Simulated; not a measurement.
This LaSb structure is the end of a relaxation. The cell was found from a structure generator's guess, not taken from experiment.

Method: DFT PBE, scalar-relativistic, plane waves, PAW. Cutoff 420 eV, Γ-centred mesh, Gaussian smearing, no spin polarisation.

```
CELL_PARAMETERS angstrom
5.63313 0.00000 0.00000
-2.81656 4.87843 0.00000
0.00000 0.00000 5.88026
ATOMIC_POSITIONS crystal
La 0.33333 0.66667 0.00000
La 0.66667 0.33333 0.00000
Sb 0.00000 0.00000 0.00000
Sb 0.00000 0.00000 0.50000
```

Energies over the elements count from the elements' standard structures at the same level, with no fitted energy shifts.

Task: Find its symmetry and describe it.

Result: P6/mmm (No. 191). Conventional cell: a = 5.633 Å, c = 5.880 Å. La has 3 Sb at 3.25 Å and 3 La at 3.25 Å; around Sb on its first site lie 2 Sb at 2.94 Å and 6 La at 3.25 Å; Sb on its second site is surrounded by 2 Sb at 2.94 Å.

Task: What is its formation energy per atom?

Result: +0.05 eV/atom. A positive value: parting into the elements would lower its energy.

Task: Is it a metal?

Result: Yes, bands cross the Fermi level on the 12×12×8 mesh.

The last run used a 12×12×8 mesh (in the run's order of axes) for its 4-atom cell and Gaussian smearing of 0.10 eV. These runs have no spin–orbit coupling, which can matter for Sb. The cell is a metal run without spin; a magnetic state may lie lower. Symmetry constrained the relaxation, so the result can be a saddle point. Another cell of LaSb relaxed alike, in P4/mmm, lies 0.34 eV/atom lower, so this cell isn't the stable form at this level.

Wall times with 4 atoms in the input, where recorded: PBE single point, 4.5 s; PBE cell relaxation (3 runs), 29 s to 2.8 min each. They ran on one thread of Intel Xeon Platinum 8488C (Sapphire Rapids). Launch command: `dft run input.yaml --threads 1 --pin off --max-ram 2560MiB --backend cpu --events-out ev --progress --plain --runs-dir out`. The times give a sense of scale, and aren't a controlled comparison. The hosts were shared, so the times are rough. The program was a development build.
